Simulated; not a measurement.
All numbers below come from an electronic-structure code, DFT PBE, scalar-relativistic, plane waves, PAW. All cells share a 420 eV cutoff and Γ-centred k meshes spaced at most about 0.3 Å⁻¹ (about 0.25 or finer for metals, 2π included). No spin polarisation.

These are static total energies at zero pressure.

Question: Order these relaxed structures of GaAs₅ by energy, lowest first, with the energy over the lowest of them.
A.

```cif
data_structure
_symmetry_space_group_name_H-M 'P6/mmm'
_symmetry_Int_Tables_number 191
_cell_length_a 4.9249
_cell_length_b 4.9249
_cell_length_c 5.9170
_cell_angle_alpha 90.000
_cell_angle_beta 90.000
_cell_angle_gamma 120.000
_cell_volume 124.29
loop_
_atom_site_label
_atom_site_type_symbol
_atom_site_symmetry_multiplicity
_atom_site_Wyckoff_symbol
_atom_site_fract_x
_atom_site_fract_y
_atom_site_fract_z
_atom_site_occupancy
Ga1 Ga 1 a 0.00000 0.00000 0.00000 1
As1 As 4 h 0.33333 0.66667 0.71372 1
As2 As 1 b 0.00000 0.00000 0.50000 1
```

B.

```cif
data_structure
_symmetry_space_group_name_H-M 'P4/mmm'
_symmetry_Int_Tables_number 123
_cell_length_a 6.2450
_cell_length_b 6.2450
_cell_length_c 4.9176
_cell_angle_alpha 90.000
_cell_angle_beta 90.000
_cell_angle_gamma 90.000
_cell_volume 191.79
loop_
_atom_site_label
_atom_site_type_symbol
_atom_site_symmetry_multiplicity
_atom_site_Wyckoff_symbol
_atom_site_fract_x
_atom_site_fract_y
_atom_site_fract_z
_atom_site_occupancy
Ga1 Ga 1 a 0.00000 0.00000 0.00000 1
As1 As 4 j 0.30649 0.30649 0.00000 1
As2 As 1 b 0.00000 0.00000 0.50000 1
```

Answer: A (0 meV/atom), B (287 meV/atom). Forms: A P6/mmm; B P4/mmm. Counting As atoms around Ga (those within 1.25 times the shortest such distance or 1.15 times the sum of covalent radii; a plus sign parts nearer from farther groups; the shortest distance is added where it is long for a bond): A has Ga 2+12 from 3.0 Å; B has Ga 2+4. A holds As–As pairs (shortest 2.53 Å); B holds As–As units of three or more atoms (shortest 2.42 Å). Both come from invented guesses. Even the lowest of the cells shown lies +0.30 eV/atom against the elements.

Cells relaxed within their symmetry can be saddle points. Some structure types and database cells were kept out of the candidates from the start, so a known form may be missing.
